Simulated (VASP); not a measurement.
# P, binding of two layers: which settings are enough?

P, sheet, 8 atoms in the cell. PBE with D4; PAW potentials P (PBE set). VASP 6.6.1.

Wanted: binding curve within 0.003 eV per cell.

Starting cell: layer relaxed first with the same functional; Shift of the second layer (fractional): 0, 0.

The series start from vacuum (Å): 14; Cutoff ENCUT (eV): 330; k spacing (1/Å): 0.3; PREC: Accurate; LREAL: .FALSE.. Each series keeps the choices made before it, and each single choice may use up half of a tolerance. Times cover all steps of a run.

## Vacuum (Å)

| Vacuum (Å) | Binding curve, largest deviation (eV per cell) | Time (s) |
|---|---|---|
| 6 | 0.1818 | 51 |
| 9 | 0.0075 | 68 |
| 14 | 0.0001 | 152 |
| 20 (reference) | 0.0000 | 154 |

Chosen: 14, the loosest value from which every tighter one stays within half of the tolerance.

## Cutoff ENCUT (eV)

| Cutoff ENCUT (eV) | Binding curve, largest deviation (eV per cell) |
|---|---|
| 260 | 0.0014 |
| 290 | 0.0008 |
| 330 | 0.0003 |
| 460 (reference) | 0.0000 |

Chosen: 260.

## k spacing (1/Å)

| k spacing (1/Å) | Binding curve, largest deviation (eV per cell) |
|---|---|
| 0.8 | 0.0042 |
| 0.5 | 0.0034 |
| 0.3 | 0.0009 |
| 0.2 (reference) | 0.0000 |

Chosen: 0.3.

## PREC

| PREC | Binding curve, largest deviation (eV per cell) | Time (s) |
|---|---|---|
| Accurate | 0.0000 | 73 |
| Normal | 0.0003 | 42 |

Chosen: Normal, the fastest of those that stay within half of the tolerance.

## LREAL

| LREAL | Binding curve, largest deviation (eV per cell) | Time (s) |
|---|---|---|
| .FALSE. | 0.0000 | 42 |
| Auto | 0.0004 | 43 |

Chosen: .FALSE.; no other choice that stays within half of the tolerance saves 30 % of the time.

## All choices together

| Input | Binding curve, largest deviation (eV per cell) |
|---|---|
| program defaults, 6 A of vacuum, k spacing 0.5 1/A (naive) | 0.1815 |
| chosen settings | 0.0005 |
| reference settings throughout | 0.0000 |

The tolerance is met.

Values of the reference run: Binding curve: -0.2875, -0.3288, -0.2956, -0.2417 eV per cell.

## The input

INCAR:
```
PREC = Normal
ENCUT = 260
EDIFF = 1E-6
ISMEAR = 0
SIGMA = 0.05
LREAL = False
LASPH = True
ALGO = Normal
NELM = 120
LWAVE = False
LCHARG = False
GGA = PE
IVDW = 13
KPAR = 4
```

KPOINTS:
```
Automatic mesh
0
Gamma
  5 7 1
  0 0 0
```

POSCAR.step1:
```
P
1.0
    4.4225207904      0.0000000000      0.0000000000
    0.0000000000      3.2935966066      0.0000000000
    0.0000000000      0.0000000000     16.1167029038
P
4
Direct
    0.0000000000      0.0000000000      0.4343320121
    0.1646979497      0.0000000000      0.5656679879
    0.6646979497      0.5000000000      0.4343320121
    0.5000000000      0.5000000000      0.5656679879
```

POSCAR.step2:
```
P
1.0
    4.4225207904      0.0000000000      0.0000000000
    0.0000000000      3.2935966066      0.0000000000
    0.0000000000      0.0000000000     21.3121485481
P
8
Direct
    0.0000000000      0.0000000000      0.3284511641
    0.1646979497      0.0000000000      0.4277702403
    0.6646979497      0.5000000000      0.3284511641
    0.5000000000      0.5000000000      0.4277702403
    0.0000000000      0.0000000000      0.5722297597
    0.1646979497      0.0000000000      0.6715488359
    0.6646979497      0.5000000000      0.5722297597
    0.5000000000      0.5000000000      0.6715488359
```

POSCAR.step3:
```
P
1.0
    4.4225207904      0.0000000000      0.0000000000
    0.0000000000      3.2935966066      0.0000000000
    0.0000000000      0.0000000000     21.6121485475
P
8
Direct
    0.0000000000      0.0000000000      0.3238919067
    0.1646979497      0.0000000000      0.4218323266
    0.6646979497      0.5000000000      0.3238919067
    0.5000000000      0.5000000000      0.4218323266
    0.0000000000      0.0000000000      0.5781676734
    0.1646979497      0.0000000000      0.6761080933
    0.6646979497      0.5000000000      0.5781676734
    0.5000000000      0.5000000000      0.6761080933
```

POSCAR.step4:
```
P
1.0
    4.4225207904      0.0000000000      0.0000000000
    0.0000000000      3.2935966066      0.0000000000
    0.0000000000      0.0000000000     21.9121485471
P
8
Direct
    0.0000000000      0.0000000000      0.3194574911
    0.1646979497      0.0000000000      0.4160570053
    0.6646979497      0.5000000000      0.3194574911
    0.5000000000      0.5000000000      0.4160570053
    0.0000000000      0.0000000000      0.5839429947
    0.1646979497      0.0000000000      0.6805425089
    0.6646979497      0.5000000000      0.5839429947
    0.5000000000      0.5000000000      0.6805425089
```

POSCAR.step5:
```
P
1.0
    4.4225207904      0.0000000000      0.0000000000
    0.0000000000      3.2935966066      0.0000000000
    0.0000000000      0.0000000000     22.2121485441
P
8
Direct
    0.0000000000      0.0000000000      0.3151428591
    0.1646979497      0.0000000000      0.4104376884
    0.6646979497      0.5000000000      0.3151428591
    0.5000000000      0.5000000000      0.4104376884
    0.0000000000      0.0000000000      0.5895623116
    0.1646979497      0.0000000000      0.6848571409
    0.6646979497      0.5000000000      0.5895623116
    0.5000000000      0.5000000000      0.6848571409
```

Commands (each step's output is kept before the next begins):
```
cat potpaw_PBE.64/P/POTCAR > POTCAR
cp POSCAR.step1 POSCAR
mpirun -np 4 vasp_std > vasp.out
rm WAVECAR CHG
cp POSCAR.step2 POSCAR
mpirun -np 4 vasp_std > vasp.out
rm WAVECAR CHG
cp POSCAR.step3 POSCAR
mpirun -np 4 vasp_std > vasp.out
rm WAVECAR CHG
cp POSCAR.step4 POSCAR
mpirun -np 4 vasp_std > vasp.out
rm WAVECAR CHG
cp POSCAR.step5 POSCAR
mpirun -np 4 vasp_std > vasp.out
```

The chosen input took VASP 6.6.1 42 s on 4 cores (AMD EPYC 7R13 (Zen 3)), a shared host.

## An input that fails: vacuum as thin as the gap between the layers (3 A)

It runs to its end, but against the unchanged starting input it is off by 5.5345 eV per cell in the binding curve.

Vacuum (Å): 14 becomes 3.

Changes against the starting input:
```
(POSCAR.step1)
-    0.0000000000      0.0000000000     16.1167029038
+    0.0000000000      0.0000000000      5.1167029038
-    0.0000000000      0.0000000000      0.4343320121
-    0.1646979497      0.0000000000      0.5656679879
-    0.6646979497      0.5000000000      0.4343320121
-    0.5000000000      0.5000000000      0.5656679879
+    0.0000000000      0.0000000000      0.2931575329
+    0.1646979497      0.0000000000      0.7068424671
+    0.6646979497      0.5000000000      0.2931575329
+    0.5000000000      0.5000000000      0.7068424671
```
